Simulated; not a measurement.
NaAcO2 in the NaFeO2-type structure

Level of theory: DFT, PBE, scalar-relativistic, no spin polarisation; plane waves to 600 eV with PAW datasets, 8×4×8 k-mesh, Gaussian smearing of 0.05 eV. The datasets are the program's generated set soft_2.

```xyz
8
Lattice="1.9108 1.1032 5.7036 -3.8216 2.2064 11.4072 0.0000 -2.2064 5.7036" Properties=species:S:1:pos:R:3 pbc="T T T"
Na    0.0000    0.0000    8.5554
Ac    0.0000    0.0000    0.0000
O     0.0000    0.0000    4.4521
O     0.0000    0.0000   12.6587
Na   -1.9108    1.1032   14.2590
Ac   -1.9108    1.1032    5.7036
O    -1.9108    1.1032   10.1557
O    -1.9108    1.1032   18.3623
```

The cell came from substitution into a structure type; whether the compound takes it is for experiment to say.

The cell above (space group R-3m at a tolerance of 0.05 Å) comes from a relaxation within its symmetry on a finer mesh. All atoms were then moved at random (spread 0.15 Å) and the cell was relaxed without symmetry at fixed volume.

Question: What does it relax into?

Answer: Nothing lower is found: the energy ends within 0.1 meV/atom of the undisturbed cell, though at a tolerance of 0.05 Å the end reads as P1, so the landscape is flat or the relaxation stopped short. The test covers only distortions that fit this cell.

step (a selection, trial steps included), E − E(end) (meV/atom) and a bar:
```
        1      165.1 ##############################
        2       50.0 #########
        3        2.4 
        4        0.1 
        5        0.0 
        6        0.0
```

 Scalar-relativistic only: spin–orbit splittings of the heavy atoms' levels are missing.

Wall-clock times with 8 atoms in the input, where recorded: PBE single point, 82 s; PBE fixed-volume relaxation, 18 min. They ran on 2 threads (processor not recorded). This isn't a like-for-like benchmark. The program was a development build.
